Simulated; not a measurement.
# LaNbO4 (I4_1/a): the equilibrium volume, part 2 of 2

Aim: the volume at which the pressure of LaNbO4 (I4_1/a) vanishes. The start comes from a prototype table, not from a measured structure.

DFT PBEsol, scalar-relativistic, plane waves, PAW.

### 4 Relaxing cell and atoms

Contents of input.yaml:

```yaml
crystal:
  lattice:
    - [-2.6862594706, 2.6862594706, 5.7496681717]
    - [2.6862594706, -2.6862594706, 5.7496681717]
    - [2.6862594706, 2.6862594706, -5.7496681717]
  atoms:
    - { symbol: Nb, position: [0.25, 0.75, 0.5] }
    - { symbol: Nb, position: [0.5, 0.5, 0.0] }
    - { symbol: La, position: [0.75, 0.25, 0.5] }
    - { symbol: La, position: [0.0, 0.0, 0.0] }
    - { symbol: O, position: [0.0941276451, 1.000446178, 0.4198075147] }
    - { symbol: O, position: [0.5806386633, 0.6743201304, 0.5801924853] }
    - { symbol: O, position: [0.750446178, 0.8306386633, 0.4063185329] }
    - { symbol: O, position: [0.4243201304, 0.3441276451, 0.5936814671] }
    - { symbol: O, position: [0.6558723549, 0.249553822, 0.0801924853] }
    - { symbol: O, position: [0.1693613367, 0.5756798696, 0.9198075147] }
    - { symbol: O, position: [-0.000446178, 0.4193613367, 0.0936814671] }
    - { symbol: O, position: [0.3256798696, 0.9058723549, 0.9063185329] }
basis:
  ecutwfc: 420
kpoints:
  mp_grid: { grid: [6, 6, 6] }
hamiltonian:
  xc: pbesol
scf:
  occupations: { method: gaussian, width: 0.02 }
output:
  forces: true
  stress: true
  eigenvalues: true
  write_density: true
  write_potential: true
  elf: true
  volumetric_format: npy
relax:
  adjacent_minimum: "off"
  f_tol: 0.005
  max_steps: 80
  cell: { stress_tol: 0.05 }
```

Launch:

```console
dft run input.yaml --threads 8 --pin off --max-ram 14336MiB --backend cpu --events-out ev --progress --plain --runs-dir out
```

What it wrote:

```text
Warning: RAYON_NUM_THREADS=8 ignored (pool sized by the plan → 8); use --threads N
[... 8 set-up lines as earlier in the session ...]
Crystal: 12 atoms, lattice volume = 165.958 Å³
Basis set: ecut = 420 eV, 3219 PW (Γ), exchange–correlation on 96×96×96 points (8 copies of the dense FFT grid, shifted against one another)
Bands: 60, of which v1, the nominal top of the filled ones, is band 48 counted from 1 (47 counted from 0)
[... 1 set-up line as earlier in the session ...]
Space group: I41/a (ITA 88), of the structure as read, at distance tolerance 5.5e-5 Å
k-points: 36 of 216
[... 13 set-up lines as earlier in the session ...]
SCF iter   1: F=—  HF=-25818.229881 eV  |F-HF|=—  |Δ(HF+E_count)|=         —  Δρ=1.67e-2  dr2=4.09e-1  ethr=1.77e-3  ⟨swp⟩=6.8  Hψ=9274  notcnv=0
preconditioner: auto → Resta (q_TF=auto, 2.490 Å⁻¹)  ε∞=5.7  [insulator: Δε(μ)=3.968 eV  Ē_g=11.595 eV  σ=0.020 eV  W_gap=1.00  n_scr=36 (ndim 8)  ℏωp=25.1 eV  f_vac=0.026  D(μ)=0.00/eV (n_scr^D=0)  ε∞_Penn≈5.7]
SCF iter   2: F=—  HF=-25818.148576 eV  |F-HF|=—  |Δ(HF+E_count)|=   8.13e-2  Δρ=5.37e-3  dr2=4.27e-2  ethr=4.26e-4  ⟨swp⟩=2.7  Hψ=4040  notcnv=0  defer=282
SCF iter   3: F=—  HF=-25818.141102 eV  |F-HF|=—  |Δ(HF+E_count)|=   7.47e-3  Δρ=1.48e-3  dr2=2.96e-3  ethr=4.44e-5  ⟨swp⟩=2.2  Hψ=2914  notcnv=0  defer=282
SCF iter   4: F=—  HF=-25818.141392 eV  |F-HF|=—  |Δ(HF+E_count)|=   2.90e-4  Δρ=3.18e-4  dr2=1.78e-4  ethr=3.08e-6  ⟨swp⟩=2.0  Hψ=3647  notcnv=0  defer=282
SCF iter   5: F=—  HF=-25818.141466 eV  |F-HF|=—  |Δ(HF+E_count)|=   7.38e-5  Δρ=6.17e-5  dr2=9.47e-6  ethr=1.85e-7  ⟨swp⟩=2.4  Hψ=3438  notcnv=0  defer=282
SCF iter   6: F=—  HF=-25818.141293 eV  |F-HF|=—  |Δ(HF+E_count)|=   1.73e-4  Δρ=2.15e-5  dr2=8.78e-7  ethr=9.86e-9  ⟨swp⟩=2.8  Hψ=3834  notcnv=0  defer=282
SCF iter   7: F=-25818.141294 eV  HF=-25818.141294 eV  |F-HF|=4.86e-8  |Δ(HF+E_count)|=   9.68e-7  Δρ=4.47e-6  dr2=3.87e-8  ethr=1.04e-10  ⟨swp⟩=18.5  Hψ=18838  notcnv=0
SCF 1 converged in 7 iterations: F = -25818.141294 eV  dr2 = 3.87e-8
relax step   1: F+E_penalty+E_count = -25818.14129393 eV  Δ(F+E_penalty+E_count) = +0.000e0 eV  max|allowed force component| = 2.649e-2 eV/Å  Δτ_max = 0.0000 Å  P = -0.156 GPa  Ω = 165.958 Å³  (7 SCF iters, dr2 threshold 1.00e-7 eV, accepted)
Crystal: 12 atoms, lattice volume = 165.679 Å³
Initial density: handed on by an earlier stage of this run
Initial wavefunctions: those handed on with the density
iter 1 solved again at ethr=4.68e-7 eV; its pass at ethr=3.10e-3 eV (dr2=4.49e-4 eV) is discarded
SCF iter   1: F=—  HF=-25818.143210 eV  |F-HF|=—  |Δ(HF+E_count)|=         —  Δρ=5.24e-4  dr2=4.25e-4  ethr=4.68e-7  ⟨swp⟩=3.0  Hψ=9431  notcnv=0
preconditioner: auto → Resta (q_TF=auto, 2.491 Å⁻¹)  ε∞=5.6  [insulator: Δε(μ)=4.164 eV  Ē_g=11.762 eV  σ=0.020 eV  W_gap=1.00  n_scr=36 (ndim 8)  ℏωp=25.1 eV  f_vac=0.023  D(μ)=0.00/eV (n_scr^D=0)  ε∞_Penn≈5.6]
SCF iter   2: F=—  HF=-25818.143154 eV  |F-HF|=—  |Δ(HF+E_count)|=   5.60e-5  Δρ=2.79e-4  dr2=9.63e-5  ethr=4.42e-7  ⟨swp⟩=2.0  Hψ=2669  notcnv=0
SCF iter   3: F=—  HF=-25818.143140 eV  |F-HF|=—  |Δ(HF+E_count)|=   1.39e-5  Δρ=1.45e-4  dr2=3.10e-5  ethr=1.00e-7  ⟨swp⟩=2.0  Hψ=2938  notcnv=0
SCF iter   4: F=—  HF=-25818.142958 eV  |F-HF|=—  |Δ(HF+E_count)|=   1.81e-4  Δρ=2.36e-5  dr2=8.82e-7  ethr=3.23e-8  ⟨swp⟩=2.2  Hψ=3235  notcnv=0
SCF iter   5: F=—  HF=-25818.142959 eV  |F-HF|=—  |Δ(HF+E_count)|=   2.70e-7  Δρ=7.62e-6  dr2=8.34e-8  ethr=9.18e-10  ⟨swp⟩=2.0  Hψ=3402  notcnv=0
SCF iter   6: F=-25818.142959 eV  HF=-25818.142959 eV  |F-HF|=4.90e-9  |Δ(HF+E_count)|=   7.42e-8  Δρ=1.52e-6  dr2=4.60e-9  ethr=7.13e-11  ⟨swp⟩=12.9  Hψ=16954  notcnv=0
SCF 2 converged in 6 iterations: F = -25818.142959 eV  dr2 = 4.60e-9
relax step   2: F+E_penalty+E_count = -25818.14295872 eV  Δ(F+E_penalty+E_count) = -1.665e-3 eV  max|allowed force component| = 5.077e-3 eV/Å  Δτ_max = 0.0052 Å  P = +0.099 GPa  Ω = 165.679 Å³  energy of the carried Pulay correction = +1.055e-3 eV  (6 SCF iters, dr2 threshold 6.84e-8 eV, accepted)
Crystal: 12 atoms, lattice volume = 165.853 Å³
iter 1 solved again at ethr=1.38e-7 eV; its pass at ethr=3.10e-3 eV (dr2=1.32e-4 eV) is discarded
SCF iter   1: F=—  HF=-25818.142549 eV  |F-HF|=—  |Δ(HF+E_count)|=         —  Δρ=2.31e-4  dr2=1.26e-4  ethr=1.38e-7  ⟨swp⟩=2.9  Hψ=10084  notcnv=0
preconditioner: auto → Resta (q_TF=auto, 2.491 Å⁻¹)  ε∞=5.6  [insulator: Δε(μ)=4.157 eV  Ē_g=11.759 eV  σ=0.020 eV  W_gap=1.00  n_scr=36 (ndim 8)  ℏωp=25.1 eV  f_vac=0.023  D(μ)=0.00/eV (n_scr^D=0)  ε∞_Penn≈5.6]
SCF iter   2: F=—  HF=-25818.142527 eV  |F-HF|=—  |Δ(HF+E_count)|=   2.20e-5  Δρ=1.24e-4  dr2=2.51e-5  ethr=1.32e-7  ⟨swp⟩=2.0  Hψ=2650  notcnv=0
SCF iter   3: F=—  HF=-25818.142342 eV  |F-HF|=—  |Δ(HF+E_count)|=   1.85e-4  Δρ=6.95e-5  dr2=8.67e-6  ethr=2.62e-8  ⟨swp⟩=2.0  Hψ=3079  notcnv=0
SCF iter   4: F=—  HF=-25818.142340 eV  |F-HF|=—  |Δ(HF+E_count)|=   1.60e-6  Δρ=1.45e-5  dr2=3.82e-7  ethr=9.03e-9  ⟨swp⟩=2.0  Hψ=3008  notcnv=0
SCF iter   5: F=-25818.142340 eV  HF=-25818.142340 eV  |F-HF|=2.12e-8  |Δ(HF+E_count)|=   3.66e-8  Δρ=4.44e-6  dr2=2.95e-8  ethr=5.44e-11  ⟨swp⟩=11.8  Hψ=18350  notcnv=0
SCF 3 converged in 5 iterations: F = -25818.142340 eV  dr2 = 2.95e-8
relax step   3: F+E_penalty+E_count = -25818.14234035 eV  Δ(F+E_penalty+E_count) = +6.184e-4 eV  max|allowed force component| = 1.071e-2 eV/Å  Δτ_max = 0.0021 Å  P = -0.038 GPa  Ω = 165.853 Å³  energy of the carried Pulay correction = +3.963e-4 eV  (5 SCF iters, dr2 threshold 5.23e-8 eV, accepted)
Crystal: 12 atoms, lattice volume = 165.818 Å³
iter 1 solved again at ethr=2.78e-7 eV; its pass at ethr=3.10e-3 eV (dr2=2.67e-4 eV) is discarded
SCF iter   1: F=—  HF=-25818.142461 eV  |F-HF|=—  |Δ(HF+E_count)|=         —  Δρ=2.55e-4  dr2=2.60e-4  ethr=2.78e-7  ⟨swp⟩=2.7  Hψ=8322  notcnv=0
preconditioner: auto → Resta (q_TF=auto, 2.491 Å⁻¹)  ε∞=5.6  [insulator: Δε(μ)=4.148 eV  Ē_g=11.754 eV  σ=0.020 eV  W_gap=1.00  n_scr=36 (ndim 8)  ℏωp=25.1 eV  f_vac=0.023  D(μ)=0.00/eV (n_scr^D=0)  ε∞_Penn≈5.6]
SCF iter   2: F=—  HF=-25818.142406 eV  |F-HF|=—  |Δ(HF+E_count)|=   5.50e-5  Δρ=1.06e-4  dr2=2.91e-5  ethr=2.71e-7  ⟨swp⟩=2.3  Hψ=3097  notcnv=0
SCF iter   3: F=—  HF=-25818.142396 eV  |F-HF|=—  |Δ(HF+E_count)|=   9.80e-6  Δρ=4.87e-5  dr2=3.01e-6  ethr=3.04e-8  ⟨swp⟩=2.0  Hψ=3025  notcnv=0
SCF iter   4: F=—  HF=-25818.142217 eV  |F-HF|=—  |Δ(HF+E_count)|=   1.79e-4  Δρ=1.87e-5  dr2=4.87e-7  ethr=3.14e-9  ⟨swp⟩=2.0  Hψ=3293  notcnv=0
SCF iter   5: F=—  HF=-25818.142217 eV  |F-HF|=—  |Δ(HF+E_count)|=   7.15e-8  Δρ=4.15e-6  dr2=3.00e-8  ethr=5.08e-10  ⟨swp⟩=3.0  Hψ=4376  notcnv=0
SCF iter   6: F=-25818.142217 eV  HF=-25818.142217 eV  |F-HF|=4.37e-10  |Δ(HF+E_count)|=   2.18e-9  Δρ=7.95e-7  dr2=1.26e-9  ethr=7.46e-12  ⟨swp⟩=12.7  Hψ=15963  notcnv=0
SCF 4 converged in 6 iterations: F = -25818.142217 eV  dr2 = 1.26e-9
relax step   4: F+E_penalty+E_count = -25818.14221726 eV  Δ(F+E_penalty+E_count) = +1.231e-4 eV  max|allowed force component| = 3.651e-2 eV/Å  Δτ_max = 0.0019 Å  P = -0.194 GPa  Ω = 165.818 Å³  energy of the carried Pulay correction = +5.274e-4 eV  (6 SCF iters, dr2 threshold 7.16e-9 eV, rejected (line search))
Crystal: 12 atoms, lattice volume = 165.787 Å³
iter 1 solved again at ethr=1.59e-7 eV; its pass at ethr=3.10e-3 eV (dr2=1.53e-4 eV) is discarded
SCF iter   1: F=—  HF=-25818.142843 eV  |F-HF|=—  |Δ(HF+E_count)|=         —  Δρ=2.33e-4  dr2=1.53e-4  ethr=1.59e-7  ⟨swp⟩=3.0  Hψ=9198  notcnv=0
preconditioner: auto → Resta (q_TF=auto, 2.491 Å⁻¹)  ε∞=5.6  [insulator: Δε(μ)=4.156 eV  Ē_g=11.762 eV  σ=0.020 eV  W_gap=1.00  n_scr=36 (ndim 8)  ℏωp=25.1 eV  f_vac=0.023  D(μ)=0.00/eV (n_scr^D=0)  ε∞_Penn≈5.6]
SCF iter   2: F=—  HF=-25818.142811 eV  |F-HF|=—  |Δ(HF+E_count)|=   3.19e-5  Δρ=1.02e-4  dr2=1.89e-5  ethr=1.59e-7  ⟨swp⟩=2.1  Hψ=2643  notcnv=0
SCF iter   3: F=—  HF=-25818.142800 eV  |F-HF|=—  |Δ(HF+E_count)|=   1.03e-5  Δρ=3.70e-5  dr2=1.59e-6  ethr=1.97e-8  ⟨swp⟩=2.0  Hψ=3001  notcnv=0
SCF iter   4: F=—  HF=-25818.142627 eV  |F-HF|=—  |Δ(HF+E_count)|=   1.73e-4  Δρ=2.29e-5  dr2=8.65e-7  ethr=1.66e-9  ⟨swp⟩=2.0  Hψ=3485  notcnv=0
SCF iter   5: F=—  HF=-25818.142627 eV  |F-HF|=—  |Δ(HF+E_count)|=   1.42e-7  Δρ=3.17e-6  dr2=1.47e-8  ethr=9.01e-10  ⟨swp⟩=2.0  Hψ=3024  notcnv=0
SCF iter   6: F=—  HF=-25818.142627 eV  |F-HF|=—  |Δ(HF+E_count)|=   1.00e-8  Δρ=7.55e-7  dr2=9.79e-10  ethr=1.54e-11  ⟨swp⟩=2.0  Hψ=3527  notcnv=0
SCF iter   7: F=-25818.142627 eV  HF=-25818.142627 eV  |F-HF|=5.09e-11  |Δ(HF+E_count)|=  2.69e-10  Δρ=1.37e-7  dr2=4.05e-11  ethr=1.00e-12  ⟨swp⟩=11.1  Hψ=13813  notcnv=0
SCF 5 converged in 7 iterations: F = -25818.142627 eV  dr2 = 4.05e-11
relax step   5: F+E_penalty+E_count = -25818.14262705 eV  Δ(F+E_penalty+E_count) = -2.867e-4 eV  max|allowed force component| = 2.569e-4 eV/Å  Δτ_max = 0.0009 Å  P = +0.001 GPa  Ω = 165.787 Å³  energy of the carried Pulay correction = +6.445e-4 eV  (7 SCF iters, accepted)
Initial wavefunctions: pseudopotential atomic-orbital guess (no wavefunctions were taken with the density)
iter 1 solved again at ethr=1.28e-7 eV; its pass at ethr=3.10e-3 eV (dr2=1.22e-4 eV) is discarded
SCF iter   1: F=—  HF=-25818.142117 eV  |F-HF|=—  |Δ(HF+E_count)|=         —  Δρ=9.89e-6  dr2=2.56e-8  ethr=1.28e-7  ⟨swp⟩=4.5  Hψ=16757  notcnv=0
eigensolver tolerance schedule: the retry pair's looser diagonalisation over-reported the residual by 4784.20 of it (diagonalisation noise at 0.25 of the residual, at the tolerance the schedule requests for it); recorded, not acted on — ethr = c·dr2/N_el stays at c = 1.0e-1
preconditioner: auto → Resta (q_TF=auto, 2.491 Å⁻¹)  ε∞=5.6  [insulator: Δε(μ)=4.158 eV  Ē_g=11.760 eV  σ=0.020 eV  W_gap=1.00  n_scr=36 (ndim 8)  ℏωp=25.1 eV  f_vac=0.023  D(μ)=0.00/eV (n_scr^D=0)  ε∞_Penn≈5.6]
SCF iter   2: F=—  HF=-25818.141934 eV  |F-HF|=—  |Δ(HF+E_count)|=   1.83e-4  Δρ=4.60e-6  dr2=9.31e-9  ethr=2.67e-11  ⟨swp⟩=2.8  Hψ=4175  notcnv=0
SCF iter   3: F=—  HF=-25818.141934 eV  |F-HF|=—  |Δ(HF+E_count)|=   5.45e-9  Δρ=2.22e-6  dr2=1.11e-9  ethr=9.70e-12  ⟨swp⟩=2.0  Hψ=2786  notcnv=0
SCF iter   4: F=-25818.141934 eV  HF=-25818.141934 eV  |F-HF|=0.00e0  |Δ(HF+E_count)|=   1.92e-9  Δρ=1.72e-7  dr2=1.70e-11  ethr=1.00e-12  ⟨swp⟩=8.0  Hψ=12337  notcnv=0
SCF 6 converged in 4 iterations: F = -25818.141934 eV  dr2 = 1.70e-11
relax step   6: F+E_penalty+E_count = -25818.14193415 eV  Δ(F+E_penalty+E_count) = +6.929e-4 eV  max|allowed force component| = 2.431e-4 eV/Å  Δτ_max = 0.0000 Å  P = -0.006 GPa  Ω = 165.787 Å³  stress off target by 9.76e-3 GPa  SCF on the basis re-selected at this cell (its energy is not comparable with the rows above)  (4 SCF iters)
basis re-selected at this cell: Δ(F+E_penalty+E_count) = +6.929e-4 eV, ΔP = -0.007 GPa vs the last step (what re-selecting the basis moved, of the pressure what is left beyond the Pulay correction that the steps carried, after the strain that the cell walked since its last selection, with what the two solves' SCF thresholds leave and, on support functions, any second-order correction that the steps lacked; it is no measure of the basis error at this ecutwfc). This SCF's stress stands 9.76e-3 GPa from its target on what of the cell is left free (relax.cell.stress_tol is 5.00e-2 GPa) and its largest allowed force component is 2.43e-4 eV/Å (relax.f_tol is 5.00e-3 eV/Å): within both
SCF converged after 4 iterations
Free energy (F): -25818.141934 eV
Harris-Foulkes:  -25818.141934 eV  (|F-HF|=0.00e0)
Internal energy: -25818.141934 eV  (E = F + TS)
E sigma→0 (E₀):  -25818.141934 eV
Fermi energy:    10.855866 eV
--- Per-component energies (eV) ---
  E_band       = -358.105389
  E_kinetic    = 2572.816123
  E_local      = -5347.863636  (includes V_loc(G=0)·N_el)
  E_nonlocal   = 817.482125
  E_hartree    = 1850.446146
  E_xc         = -1210.260327
  E_vxc        = -1469.382122  (∫ρ·V_xc dr)
  E_paw        = -17910.187149  (= ΣΔE_a)
  E_vpaw       = -632.069570  (= ΣTr[D̂ρ^β])
  E_aug_tail   = 0.019584  (compensation charges beyond the density's cutoff)
  E_ewald      = -6591.593540
  E_core_change = 0.998740  (= ΣΔE_core)
  E_smearing   = -0.000000  (= −TS)
  E_closure    = 0.000000  (closes the sum)
  Σ components = -25818.141934   (vs F -25818.141934, Δ=0.00e0)
--- Forces (eV/Å), atoms counted from 1 ---
  atom   1  Nb     0.00000000     0.00000000     0.00000000
  atom   2  Nb    -0.00000000     0.00000000     0.00000000
  atom   3  La    -0.00000000     0.00000000     0.00000000
  atom   4  La    -0.00000000     0.00000000     0.00000000
  atom   5  O     -0.00017131    -0.00024313    -0.00023224
  atom   6  O      0.00017131     0.00024313    -0.00023224
  atom   7  O      0.00024313    -0.00017131    -0.00023224
  atom   8  O     -0.00024313     0.00017131    -0.00023224
  atom   9  O      0.00017131     0.00024313     0.00023224
  atom  10  O     -0.00017131    -0.00024313     0.00023224
  atom  11  O     -0.00024313     0.00017131     0.00023224
  atom  12  O      0.00024313    -0.00017131     0.00023224
  max |Σ_I F_I| component: 3.47e-18 eV/Å
--- Stress (GPa, compression-positive) ---
       -0.004085      -0.000000      -0.000000
        0.000000      -0.004085       0.000000
        0.000000       0.000000      -0.009765
  P = ⅓ Tr σ = -0.0060 GPa (-0.060 kbar)
--- Band table (eV; the first three rows and the last of 36) ---
  k-point 0: bands = ["-45.0341", "-45.0303", "-21.4205", "-21.4205", "-21.4084", "-21.4084", "-21.3967", "-21.3370", "-20.6469", "-20.5151", "-7.9678", "-7.7060", "-7.4592", "-7.4592", "-7.3169", "-7.3169", "-7.1231", "-6.9185", "-4.1592", "-3.9483", "-3.9483", "-3.6468", "-3.6468", "-3.5230", "4.7890", "4.9575", "4.9575", "5.0587", "5.2866", "5.8104", "5.9024", "6.1110", "6.3775", "6.5048", "6.5048", "6.7114", "7.0821", "7.0821", "7.1643", "7.5118", "7.6037", "7.6037", "7.9323", "7.9323", "8.2408", "8.3111", "8.7247", "8.7247", "13.2389", "13.3003", "13.4621", "13.5061", "14.0528", "14.0528", "14.0952", "14.0952", "14.1965", "14.2355", "14.3469", "14.3469"]
  k-point 1: bands = ["-45.0338", "-45.0305", "-21.4216", "-21.4204", "-21.4159", "-21.4144", "-21.3875", "-21.3396", "-20.6297", "-20.5225", "-7.9611", "-7.9391", "-7.5216", "-7.4092", "-7.3710", "-7.1371", "-7.0644", "-6.8393", "-4.2117", "-3.9315", "-3.8367", "-3.7964", "-3.6870", "-3.4225", "4.7834", "4.8352", "5.0591", "5.3766", "5.6664", "5.7367", "5.9516", "6.0197", "6.1594", "6.1966", "6.6036", "6.7068", "6.8515", "7.0309", "7.1632", "7.5510", "7.6098", "7.7325", "7.7627", "8.0166", "8.3316", "8.4430", "8.5000", "8.6348", "13.1737", "13.2413", "13.4883", "13.5986", "13.9291", "14.0592", "14.1490", "14.1784", "14.2142", "14.2572", "14.3210", "14.3547"]
  k-point 2: bands = ["-45.0331", "-45.0312", "-21.4235", "-21.4221", "-21.4205", "-21.4181", "-21.3732", "-21.3474", "-20.6002", "-20.5459", "-7.9783", "-7.8702", "-7.6531", "-7.4276", "-7.2848", "-7.2124", "-6.9682", "-6.8823", "-4.2279", "-3.9954", "-3.8816", "-3.7663", "-3.6260", "-3.3669", "4.9708", "5.1522", "5.3064", "5.4536", "5.5466", "5.5823", "5.7659", "6.1301", "6.1669", "6.2110", "6.6005", "6.6758", "6.8142", "7.2074", "7.3256", "7.3623", "7.4062", "7.7516", "7.8158", "8.0408", "8.0964", "8.1611", "8.5205", "8.6332", "13.0199", "13.0652", "13.4841", "13.5238", "13.8572", "13.9675", "14.1105", "14.1896", "14.2028", "14.2967", "14.3302", "14.3393"]
  k-point 35: bands = ["-45.0322", "-45.0322", "-21.4336", "-21.4336", "-21.3953", "-21.3953", "-21.3715", "-21.3715", "-20.5758", "-20.5758", "-7.9160", "-7.9160", "-7.7293", "-7.7293", "-6.9361", "-6.9361", "-6.9206", "-6.9206", "-4.3988", "-4.3988", "-3.8376", "-3.8376", "-3.3444", "-3.3444", "4.7517", "4.7517", "5.5272", "5.5272", "5.5771", "5.5771", "5.6827", "5.6827", "5.8848", "5.8848", "6.9023", "6.9023", "6.9880", "6.9880", "7.3312", "7.3312", "7.6434", "7.6434", "8.1344", "8.1344", "8.3300", "8.3300", "8.7654", "8.7654", "13.0182", "13.0182", "13.4868", "13.4868", "13.7092", "13.7092", "14.2341", "14.2341", "14.2423", "14.2423", "14.2781", "14.2781"]
--- Relaxed structure (5 steps of the walk, 4 accepted, 1 SCFs on fresh bases) ---
  F+E_penalty+E_count = -25818.14193415 eV   max|allowed force component| = 2.431e-4 eV/Å   (the final SCF, on the basis selected at the relaxed cell)
  cell:  # Å, volume = 165.7874 Å³
    - [-2.6849872491344744, 2.6849872491344744, 5.749196452654814]
    - [2.6849872491344744, -2.6849872491344744, 5.749196452654814]
    - [2.6849872491344744, 2.6849872491344744, -5.749196452654814]
  atoms:
    - { symbol: Nb, position: [0.24999999999999997, 0.7500000000000001, 0.5000000000000001] }
    - { symbol: Nb, position: [0.5, 0.5, 1.093111412338374e-20] }
    - { symbol: La, position: [0.7500000000000001, 0.24999999999999997, 0.5000000000000001] }
    - { symbol: La, position: [2.2261836441179922e-20, 1.2404631269799526e-21, 1.093111412338384e-20] }
    - { symbol: O, position: [0.09397863594932265, 1.0012002343973645, 0.42099015274518975] }
    - { symbol: O, position: [0.5802100816521748, 0.6729884832041331, 0.5790098472548103] }
    - { symbol: O, position: [0.7512002343973647, 0.8302100816521749, 0.40722159844804195] }
    - { symbol: O, position: [0.422988483204133, 0.3439786359493227, 0.5927784015519583] }
    - { symbol: O, position: [0.6560213640506772, 0.2487997656026354, 0.0790098472548102] }
    - { symbol: O, position: [0.1697899183478253, 0.577011516795867, 0.9209901527451898] }
    - { symbol: O, position: [-0.0012002343973645802, 0.4197899183478253, 0.09277840155195818] }
    - { symbol: O, position: [0.32701151679586704, 0.9060213640506773, 0.907221598448042] }
```

Wall time 19 s (8 threads of Arm Neoverse V2, shared host); peak memory 1 GiB.

Relaxation path:

```
step  energy from step 1 (meV/atom)  largest force component (eV/Å)  pressure (GPa)  volume (Å³/atom)
   1                            0.0                           0.026           -0.16            13.830
   2                           -0.1                           0.005            0.10            13.807
   3                           -0.1                           0.011           -0.04            13.821
   4                           -0.1                           0.037           -0.19            13.818
   5                           -0.1                           0.000            0.00            13.816
   6                           -0.1                           0.000           -0.01            13.816
```

Step 1 is the start. Step 4 was tried and not accepted. Step 6 repeats the geometry before it on a plane-wave basis chosen anew for the final cell, which shifts the energy by +0.1 meV/atom.

Read off: volume 13.816 Å³/atom, pressure -0.01 GPa, mesh gap 4.16 eV.

### 5 Pressure against volume so far

```
step   level   mesh  relaxed  volume (Å³/atom)  pressure (GPa)
   2  PBEsol  6×6×6  nothing            14.317            0.00
   3  PBEsol  6×6×6      all            13.830           -0.16
   4  PBEsol  6×6×6      all            13.816           -0.01
```

How the cell compares, before and after:

| cell as typed | before | after | change |
| --- | --- | --- | --- |
| a (Å) | 7.006 | 6.890 | -1.7 % |
| b (Å) | 7.006 | 6.890 | -1.7 % |
| c (Å) | 7.006 | 6.890 | -1.7 % |
| α (°) | 134.57 | 134.13 | -0.45° |
| β (°) | 134.57 | 134.13 | -0.45° |
| γ (°) | 66.19 | 66.89 | +0.70° |
| volume (Å³/atom) | 14.317 | 13.816 | -3.5 % |
| shortest distance (Å) | 1.839 | 1.867 | +1.5 % |
| space group | I4_1/a | I4_1/a | same |

### 6 What came out

This closing draws on all 2 parts. Changes of volume or cell count from the first structure of part 1.

| quantity | value |
| --- | --- |
| volume | 13.816 Å³/atom |
| pressure | -0.01 GPa |
| conventional cell | a = 5.370 Å, b = 5.370 Å, c = 11.498 Å, α = 90.00°, β = 90.00°, γ = 90.00° |
| gap on the mesh | 4.16 eV |

In words: Over the 3 runs shown the cell moved from 14.32 to 13.82 Å³/atom, a change of -3.5 %, where the pressure is zero within 0.01 GPa.

These are semilocal Kohn-Sham gaps, which aren't the measured quantity. Such gaps usually fall short of the measured ones.
